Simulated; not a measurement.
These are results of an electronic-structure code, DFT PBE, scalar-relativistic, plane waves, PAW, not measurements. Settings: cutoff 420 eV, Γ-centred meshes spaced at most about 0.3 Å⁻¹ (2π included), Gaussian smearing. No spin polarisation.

Temperature and zero-point effects are left out.

Compare these two cells of Sc₂AlN₃, each relaxed at this level.

A.

```xyz
6
Lattice="-1.5411 2.2295 4.6134 1.5411 -2.2295 4.6134 1.5411 2.2295 -4.6134" Properties=species:S:1:pos:R:3 pbc="T T T"
Sc    0.0000    0.0000    1.5334
Sc    0.0000    0.0000    7.6934
Al    0.0000    0.0000    4.6134
N     1.5411    0.0000    0.0000
N     0.0000    2.2295    1.4361
N     1.5411    0.0000    3.1773
```

B.

```xyz
6
Lattice="-1.5624 1.5624 6.5334 1.5624 -1.5624 6.5334 1.5624 1.5624 -6.5334" Properties=species:S:1:pos:R:3 pbc="T T T"
Sc    0.0000    0.0000    8.6557
Sc    0.0000    0.0000    4.4110
Al    0.0000    0.0000    0.0000
N     0.0000    0.0000   10.9863
N     0.0000    0.0000    6.5334
N     0.0000    0.0000    2.0805
```

**Question.** Which would you expect to be lower, and how large is the difference?

**Answer.** A is lower, by 11 meV/atom. A has Sc and Al ordered on rock salt sites, space group Immm (No. 71), 10.6 Å³/atom and a gap of 0.53 eV on its mesh; B has Sc and Al ordered on rock salt sites, space group I4/mmm (No. 139), 10.6 Å³/atom and a gap of 0.31 eV. In A, around Sc lie 6 N at 2.17–2.25 Å, 7 Sc at 3.07–3.12 Å and 5 Al at 3.08–3.11 Å; around Al lie 6 N at 2.11–2.23 Å, 10 Sc at 3.08–3.11 Å and 2 Al at 3.08 Å; around N on a site of symmetry mmm lie 4 Sc at 2.17 Å and 2 Al at 2.23 Å; 1 more site not described. In B, Sc has 6 N at 2.12–2.33 Å, 4 Al at 3.06 Å and 8 Sc at 3.12–3.18 Å; Al is surrounded by 2 N at 2.08 Å, 4 N at 2.21 Å and 8 Sc at 3.06 Å; around N on a site of symmetry 4mm lie 1 Al at 2.08 Å and 5 Sc at 2.21–2.33 Å; 1 more site not described. Both come from invented guesses. Shaken at random and relaxed again, A came back. Shaken at random and relaxed again, B came back. The lowest form computed isn't among them: it has Sc and Al ordered on rock salt sites, space group P-3m1 (No. 164), 10.5 Å³/atom and lies 36 meV/atom below the best shown.

Kohn–Sham gaps at this level usually fall short of measured ones. Some structure types and database cells were kept out of the candidates from the start, so a known form may be missing.
